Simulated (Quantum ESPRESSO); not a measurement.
# N on fcc sites of Co(0001), stepped through the coverage, part 3 of 10

Aim: how the results for N on fcc sites of Co(0001) change with the coverage.

Quantum ESPRESSO 7.5; plane-wave DFT, PBE, GBRV ultrasoft pseudopotentials.

So far. Step 2 (Relaxing cell and ions of the reference):  The last row is no step: it is a fresh SCF in the final cell with a new plane-wave basis, +2 meV from the row before.

**5. Relaxing the ions, 0 ML**

What the set-up leaves free in this member is relaxed.

System of this step: Co(0001), 3 layers, 1 sites a cell. The cell holds 3 atoms: 3 Co. Its edges and angles: a = 2.491 Å, b = 2.491 Å, c = 17.898 Å, α = 90.0°, β = 90.0°, γ = 60.0°. It derives from Co. Vacuum lies along c.

Input file m0.relax.in:

```
&control
  prefix = 'm0.relax'
  outdir = './out'
  pseudo_dir = './pseudo'
  nstep = 70
  forc_conv_thr = 0.0015
  calculation = 'relax'
/
&system
  ibrav = 0
  nat = 3
  ntyp = 1
  ecutwfc = 40
  ecutrho = 200
  occupations = 'smearing'
  smearing = 'mv'
  degauss = 0.02
  nspin = 2
  starting_magnetization(1) = 0.28
/
&electrons
  conv_thr = 1e-07
  mixing_beta = 0.3
  electron_maxstep = 120
  mixing_mode = 'local-TF'
/
&ions
/
ATOMIC_SPECIES
  Co  58.9332  co_pbe_v1.2.uspp.F.UPF
CELL_PARAMETERS angstrom
  2.49074849200000 0.00000000000000 0.00000000000000
  1.24537424600000 2.15705146850978 0.00000000000000
  0.00000000000000 0.00000000000000 17.89833363582976
ATOMIC_POSITIONS crystal
  Co  0.000000000000 0.000000000000 0.387356249329
  Co  0.666666666700 0.666666666700 0.500000000000 0 0 0
  Co  0.000000000000 0.000000000000 0.612643750671
K_POINTS automatic
  10 10 1 0 0 0
```

Launch:

```sh
OMP_NUM_THREADS=1 mpirun -n 8 pw.x -nk 4 -in m0.relax.in > m0.relax.out
```

What it wrote:

```text
[banner, memory and clock lines left out]
Program PWSCF v.7.5 starts

          URL

     Message from routine setup:
     using ibrav=0 with symmetry is DISCOURAGED, use correct ibrav instead

     bravais-lattice index     =            0
     lattice parameter (alat)  =       4.7068  a.u.
     unit-cell volume          =     648.9326 (a.u.)^3
     number of atoms/cell      =            3
     number of atomic types    =            1
     number of electrons       =        51.00
     number of Kohn-Sham states=           31
     kinetic-energy cutoff     =      40.0000  Ry
     charge density cutoff     =     200.0000  Ry
     scf convergence threshold =      1.0E-07
     mixing beta               =       0.3000
     number of iterations used =            8  local-TF  mixing
     energy convergence thresh.=      1.0E-04
     force convergence thresh. =      1.5E-03
     Exchange-correlation= SLA  PW   PBE  PBE
                           (   1   4   3   4   0   0   0)
     nstep                     =           70

     celldm(1)=   4.706832  celldm(2)=   0.000000  celldm(3)=   0.000000
     celldm(4)=   0.000000  celldm(5)=   0.000000  celldm(6)=   0.000000

     crystal axes: (cart. coord. in units of alat)
               a(1) = (   1.000000   0.000000   0.000000 )
               a(2) = (   0.500000   0.866025   0.000000 )
               a(3) = (   0.000000   0.000000   7.185926 )

     reciprocal axes: (cart. coord. in units 2 pi/alat)
               b(1) = (  1.000000 -0.577350  0.000000 )
               b(2) = (  0.000000  1.154701  0.000000 )
               b(3) = (  0.000000  0.000000  0.139161 )

     PseudoPot. # 1 for Co read from file:
     ./pseudo/co_pbe_v1.2.uspp.F.UPF
     Pseudo is Ultrasoft + core correction, Zval = 17.0
     Generated by new atomic code, or converted to UPF format
     Using radial grid of  863 points,  6 beta functions with:
                l(1) =   0
                l(2) =   0
                l(3) =   1
                l(4) =   1
                l(5) =   2
                l(6) =   2
     Q(r) pseudized with  8 coefficients,  rinner =    1.200   1.200   1.200
                                                       1.200   1.200

     atomic species   valence    mass     pseudopotential
     Co               17.00    58.93320     Co( 1.00)

     Starting magnetic structure
     atomic species   magnetization
     Co              0.280

     12 Sym. Ops. (no inversion) found

   Cartesian axes

     site n.     atom                  positions (alat units)
         1        Co     tau(   1) = (   0.0000000   0.0000000   2.7835132  )
         2        Co     tau(   2) = (   1.0000000   0.5773503   3.5929629  )
         3        Co     tau(   3) = (   0.0000000   0.0000000   4.4024125  )

     number of k points=    14  Marzari-Vanderbilt smearing, width (Ry)=  0.0200
                       cart. coord. in units 2pi/alat
        k(    1) = (   0.0000000   0.0000000   0.0000000), wk =   0.0100000
        k(    2) = (   0.0000000   0.1154701   0.0000000), wk =   0.0600000
        k(    3) = (   0.0000000   0.2309401   0.0000000), wk =   0.0600000
        k(    4) = (   0.0000000   0.3464102   0.0000000), wk =   0.0600000
        k(    5) = (   0.0000000   0.4618802   0.0000000), wk =   0.0600000
        k(    6) = (   0.0000000  -0.5773503   0.0000000), wk =   0.0300000
        k(    7) = (   0.1000000   0.1732051   0.0000000), wk =   0.0600000
        k(    8) = (   0.1000000   0.2886751   0.0000000), wk =   0.1200000
        k(    9) = (   0.1000000   0.4041452   0.0000000), wk =   0.1200000
        k(   10) = (   0.1000000  -0.6350853   0.0000000), wk =   0.1200000
        k(   11) = (   0.2000000   0.3464102   0.0000000), wk =   0.0600000
        k(   12) = (   0.2000000  -0.6928203   0.0000000), wk =   0.1200000
        k(   13) = (   0.2000000  -0.5773503   0.0000000), wk =   0.0600000
        k(   14) = (   0.3000000  -0.6350853   0.0000000), wk =   0.0600000

     Dense  grid:    31041 G-vectors     FFT dimensions: (  24,  24, 160)

     Smooth grid:    22289 G-vectors     FFT dimensions: (  20,  20, 144)

     Check: negative core charge=   -0.000028
     Generating pointlists ...
     new r_m :   0.4101 (alat units)  1.9304 (a.u.) for type    1

     Initial potential from superposition of free atoms

     starting charge      48.0000, renormalised to      51.0000

     negative rho (up, down):  4.354E-05 2.449E-05
     Starting wfcs are   39 randomized atomic wfcs

     per-process dynamical memory:    24.0 Mb

     Self-consistent Calculation

     iteration #  1     ecut=    40.00 Ry     beta= 0.30
     Davidson diagonalization with overlap
     ethr =  1.00E-02,  avg # of iterations =  7.9

     negative rho (up, down):  5.521E-02 4.273E-03

     total energy              =    -891.43975095 Ry
     estimated scf accuracy    <      92.40599504 Ry

     total magnetization       =     4.17 Bohr mag/cell
     absolute magnetization    =     5.55 Bohr mag/cell

     iteration #  2     ecut=    40.00 Ry     beta= 0.30
     Davidson diagonalization with overlap
     ethr =  1.00E-02,  avg # of iterations =  5.3

     negative rho (up, down):  3.978E-02 4.090E-03

     total energy              =    -894.95041400 Ry
     estimated scf accuracy    <       3.99412853 Ry

     total magnetization       =     6.91 Bohr mag/cell
     absolute magnetization    =     7.38 Bohr mag/cell

     iteration #  3     ecut=    40.00 Ry     beta= 0.30
     Davidson diagonalization with overlap
     ethr =  7.83E-03,  avg # of iterations =  2.7

     negative rho (up, down):  1.346E-02 8.923E-04

     total energy              =    -895.21919497 Ry
     estimated scf accuracy    <       0.54545814 Ry

     total magnetization       =     6.11 Bohr mag/cell
     absolute magnetization    =     6.64 Bohr mag/cell

     iteration #  4     ecut=    40.00 Ry     beta= 0.30
     Davidson diagonalization with overlap
     ethr =  1.07E-03,  avg # of iterations =  3.8

     negative rho (up, down):  4.812E-06 7.058E-08

     total energy              =    -895.34153483 Ry
     estimated scf accuracy    <       0.18761936 Ry

     total magnetization       =     5.32 Bohr mag/cell
     absolute magnetization    =     5.94 Bohr mag/cell

     iteration #  5     ecut=    40.00 Ry     beta= 0.30
     Davidson diagonalization with overlap
     ethr =  3.68E-04,  avg # of iterations =  2.0

     total energy              =    -895.35374329 Ry
     estimated scf accuracy    <       0.10558966 Ry

     total magnetization       =     5.14 Bohr mag/cell
[...]
-93.2211 -93.0806 -93.0802 -56.5699 -56.5539 -56.4612 -56.4008 -56.3835
   -56.3660 -56.3573 -56.2818 -56.2809  -1.5084  -1.4583  -1.0201  -0.6341
    -0.3556  -0.3050   0.3972   0.4665   0.6468   0.7549   1.0461   1.5900
     1.7525   1.9895   2.3168   4.2341   5.3914   7.7017  10.8183

          k = 0.2000-0.5774 0.0000 (  2752 PWs)   bands (ev):

   -93.2181 -93.0779 -93.0778 -56.5801 -56.5486 -56.4729 -56.4023 -56.3926
   -56.3682 -56.3663 -56.2931 -56.2914  -1.4817  -1.3977  -1.0926  -0.5471
    -0.4332  -0.3512   0.3705   0.4305   0.7758   1.0942   1.1227   1.7877
     1.8636   1.8769   2.2473   6.0492   7.0764   7.2014  10.0686

          k = 0.3000-0.6351 0.0000 (  2751 PWs)   bands (ev):

   -93.2170 -93.0769 -93.0768 -56.5585 -56.5427 -56.5042 -56.4011 -56.3710
   -56.3628 -56.3589 -56.3252 -56.3148  -1.2859  -1.0714  -0.8750  -0.6487
    -0.5673  -0.0087   0.4016   0.4132   0.4845   0.5486   1.0509   1.7034
     1.7085   1.8535   2.2082   6.5336   7.9324   9.0746   9.6929

 ------ SPIN DOWN ----------

          k = 0.0000 0.0000 0.0000 (  2817 PWs)   bands (ev):

   -90.8536 -90.6912 -90.6872 -54.2984 -54.0356 -54.0356 -54.0237 -53.9489
   -53.8936 -53.8936 -53.8904 -53.8904  -5.3064  -3.1856  -1.4701   1.8298
     1.9980   2.1077   2.1077   2.2539   2.2539   2.5077   2.5077   2.5184
     3.2983   3.3260   3.3260   3.8975   3.8975   4.1800   4.1800

          k = 0.0000 0.1155 0.0000 (  2787 PWs)   bands (ev):

   -90.8496 -90.6876 -90.6839 -54.2913 -54.0727 -54.0421 -54.0085 -53.9540
   -53.9154 -53.9140 -53.8997 -53.8959  -4.9631  -2.8625  -1.1800   1.6749
     1.8347   1.8805   2.1974   2.2723   2.3753   2.4294   2.6697   2.6697
     2.6801   3.2708   3.3986   3.8718   4.1567   4.2092   5.0671

          k = 0.0000 0.2309 0.0000 (  2762 PWs)   bands (ev):

   -90.8393 -90.6781 -90.6753 -54.2736 -54.1434 -54.0592 -53.9977 -53.9887
   -53.9779 -53.9449 -53.9155 -53.9105  -3.9908  -1.9966  -0.4525   1.2534
     1.3470   1.6026   2.0164   2.2211   2.3568   2.5587   2.7030   2.9036
     3.1118   3.3092   3.5658   3.8308   4.2588   4.8489   6.5210

          k = 0.0000 0.3464 0.0000 (  2766 PWs)   bands (ev):

   -90.8265 -90.6663 -90.6647 -54.2562 -54.2258 -54.0803 -54.0627 -54.0506
   -53.9808 -53.9590 -53.9350 -53.9284  -2.6123  -1.0436   0.0506   0.8410
     0.9044   1.7489   1.9106   2.2260   2.2775   2.4815   3.1402   3.4101
     3.6953   3.7314   3.8901   3.9417   4.3002   5.8400   8.2757

          k = 0.0000 0.4619 0.0000 (  2788 PWs)   bands (ev):

   -90.8161 -90.6569 -90.6561 -54.2915 -54.2534 -54.1267 -54.0973 -54.0887
   -53.9718 -53.9707 -53.9507 -53.9430  -1.3689  -0.6611  -0.1000   0.5527
     0.6545   1.7574   2.2800   2.3404   2.6313   3.2257   3.2650   4.1240
     4.1864   4.2309   4.3483   4.3791   4.4121   6.9318  10.2598

          k = 0.0000-0.5774 0.0000 (  2784 PWs)   bands (ev):

   -90.8121 -90.6532 -90.6528 -54.3165 -54.2576 -54.1511 -54.1038 -54.0970
   -53.9761 -53.9684 -53.9567 -53.9485  -0.8923  -0.6203  -0.2592   0.4429
     0.5940   1.6931   2.2827   2.4606   3.0020   3.2683   3.7311   4.1921
     4.3844   4.5550   4.5690   5.0413   5.1448   6.8377  10.4365

          k = 0.1000 0.1732 0.0000 (  2771 PWs)   bands (ev):

   -90.8425 -90.6810 -90.6780 -54.2788 -54.1201 -54.0570 -53.9983 -53.9731
   -53.9575 -53.9391 -53.9120 -53.9081  -4.3031  -2.2614  -0.6557   1.4040
     1.4910   1.6335   2.0264   2.2040   2.3863   2.5767   2.6870   2.7816
     3.0087   3.2076   3.5125   3.8365   4.2455   4.6392   6.1092

          k = 0.1000 0.2887 0.0000 (  2762 PWs)   bands (ev):

   -90.8309 -90.6704 -90.6684 -54.2607 -54.1906 -54.0836 -54.0266 -54.0248
   -53.9829 -53.9558 -53.9325 -53.9291  -3.1063  -1.2975   0.0806   1.0583
     1.0737   1.4120   1.7422   1.9820   2.2701   2.7021   2.9695   3.1000
     3.4909   3.5847   3.8020   3.9381   4.3186   5.5035   7.6399

          k = 0.1000 0.4041 0.0000 (  2777 PWs)   bands (ev):

   -90.8193 -90.6598 -90.6587 -54.2598 -54.2496 -54.1136 -54.0876 -54.0723
   -53.9729 -53.9695 -53.9528 -53.9498  -1.7273  -0.6257   0.1788   0.7405
     0.7969   1.6889   1.8759   2.2531   2.2919   2.5089   3.1537   3.5346
     3.8652   4.1319   4.1376   4.5110   4.7633   6.7140   9.5395

          k = 0.1000-0.6351 0.0000 (  2774 PWs)   bands (ev):

   -90.8121 -90.6532 -90.6528 -54.3024 -54.2514 -54.1417 -54.1156 -54.0916
   -53.9785 -53.9678 -53.9661 -53.9614  -0.8348  -0.4863  -0.0609   0.6052
     0.6310   1.6260   2.2368   2.3019   2.6261   3.1757   3.1919   4.0125
     4.0861   4.1809   4.4049   5.4483   5.8717   7.4871  10.5997

          k = 0.2000 0.3464 0.0000 (  2793 PWs)   bands (ev):

   -90.8205 -90.6609 -90.6598 -54.2476 -54.2382 -54.1256 -54.0680 -54.0590
   -53.9747 -53.9722 -53.9619 -53.9557  -1.8504  -0.5469   0.5351   0.7571
     1.1535   1.3913   1.4304   1.7559   2.2253   2.5774   3.0268   3.2798
     3.7232   4.1084   4.1589   4.5996   4.9089   6.6745   9.2972

          k = 0.2000-0.6928 0.0000 (  2772 PWs)   bands (ev):

   -90.8121 -90.6532 -90.6528 -54.2722 -54.2412 -54.1593 -54.1014 -54.0783
   -53.9965 -53.9934 -53.9720 -53.9632  -0.7052  -0.2098   0.3577   0.6452
     1.0455   1.3782   1.9050   2.0957   2.2447   2.3439   2.9700   3.6459
     3.8195   4.1446   4.3943   5.7376   6.4123   8.2936  11.3138

          k = 0.2000-0.5774 0.0000 (  2752 PWs)   bands (ev):

   -90.8089 -90.6503 -90.6501 -54.2845 -54.2400 -54.1710 -54.1152 -54.0841
   -54.0060 -54.0042 -53.9790 -53.9600  -0.2691  -0.1432   0.2196   0.6471
     0.9627   1.3307   2.1226   2.1507   2.2769   2.5244   3.0401   3.9017
     3.9693   4.0565   4.2920   7.0510   7.7704   8.1411  10.8523

          k = 0.3000-0.6351 0.0000 (  2751 PWs)   bands (ev):

   -90.8076 -90.6492 -90.6491 -54.2584 -54.2320 -54.2066 -54.0911 -54.0764
   -54.0413 -54.0246 -53.9820 -53.9577   0.0592   0.1044   0.3921   0.6026
     1.0610   1.3739   1.9980   1.9999   2.1039   2.1630   2.9625   3.8037
     3.8326   4.0392   4.2535   7.6017   8.6886   9.7227  10.4452

     the Fermi energy is     3.1256 ev

!    total energy              =    -895.36043183 Ry
     estimated scf accuracy    <          1.8E-10 Ry
     smearing contrib. (-TS)   =      -0.00038968 Ry
     internal energy E=F+TS    =    -895.36004215 Ry

     The total energy is F=E-TS. E is the sum of the following terms:
     one-electron contribution =   -4921.20539552 Ry
     hartree contribution      =    2464.78143626 Ry
     xc contribution           =     -97.92838210 Ry
     ewald contribution        =    1658.99229921 Ry

     total magnetization       =     5.16 Bohr mag/cell
     absolute magnetization    =     5.75 Bohr mag/cell

     convergence has been achieved in  13 iterations

     negative rho (up, down):  1.222E-05 7.547E-06

     Forces acting on atoms (cartesian axes, Ry/au):

     atom    1 type  1   force =     0.00000000    0.00000000   -0.00008856
     atom    2 type  1   force =     0.00000000    0.00000000    0.00000000
     atom    3 type  1   force =     0.00000000    0.00000000    0.00008856

     Total force =     0.000125     Total SCF correction =     0.000029
     SCF correction compared to forces is large: reduce conv_thr to get better values
     Energy error            =      1.5E-05 Ry
     Gradient error          =      8.9E-05 Ry/Bohr

     bfgs converged in   6 scf cycles and   5 bfgs steps
     (criteria: energy <  1.0E-04 Ry, force <  1.5E-03 Ry/Bohr)

     End of BFGS Geometry Optimization

     Final energy             =    -895.3604318266 Ry

     File ./out/m0.relax.bfgs deleted, as requested
Begin final coordinates

ATOMIC_POSITIONS (crystal)
Co              -0.0000000000       -0.0000000000        0.3892917045
Co               0.6666666667        0.6666666667        0.5000000000    0   0   0
Co               0.0000000000       -0.0000000000        0.6107082955
End final coordinates

     XML data file, charge density, pseudopotentials, collected wavefunctions

                                        0.00s GPU  (    1741 calls)
```

Wall time 74 s (8 MPI ranks of Arm Neoverse N1, shared host); peak memory 0.57 GiB; 9.8 min of CPU time.

Step by step:

| step | energy less that of the first step (eV) | largest force (eV/Å) |
| --- | --- | --- |
| 1 | 0.0000 | 0.2251 |
| 2 | -0.0019 | 0.1958 |
| 3 | -0.0037 | 0.1587 |
| 4 | -0.0058 | 0.1102 |
| 5 | -0.0074 | 0.0370 |
| 6 | -0.0076 | 0.0023 |

The atoms that moved most (Å):

| atom | dx | dy | dz | length |
| --- | --- | --- | --- | --- |
| Co1 | 0.000 | 0.000 | 0.035 | 0.035 |
| Co3 | 0.000 | 0.000 | -0.035 | 0.035 |

The relaxed structure:

```
Co
1.0
     2.49075    0.00000    0.00000
     1.24537    2.15705    0.00000
     0.00000    0.00000   17.89833
Co
3
Direct
  0.00000 0.00000 0.38929
  0.66667 0.66667 0.50000
  0.00000 0.00000 0.61071
```

The relaxation lowers the energy by 3 meV an atom. On the free atoms the largest force ends at 0.002 eV/Å.

This step gave:

- free energy: -12181.9993 eV
- Fermi energy: 3.126 eV
- magnetization: 5.16 μB
- absolute magnetization: 5.75 μB
- site moments: 1.816, 1.778, 1.816 μB

(Continued in part 4 of 10.)

[Logs are printed without paths, hosts, clocks, repeated set-up lines and the standing remarks that a program may print on its own settings, such as how far it seeks lower states.]

[Hosts, paths, dates, database ids (printed as entryN), source tags and the programs' standing remarks are cut or masked in the printed files.]

[Maps of the electrostatic potential energy from the unnamed code leave out the sawtooth potential of an applied field or a dipole correction, so their vacuum need not be flat; planar profiles and work functions include it.]
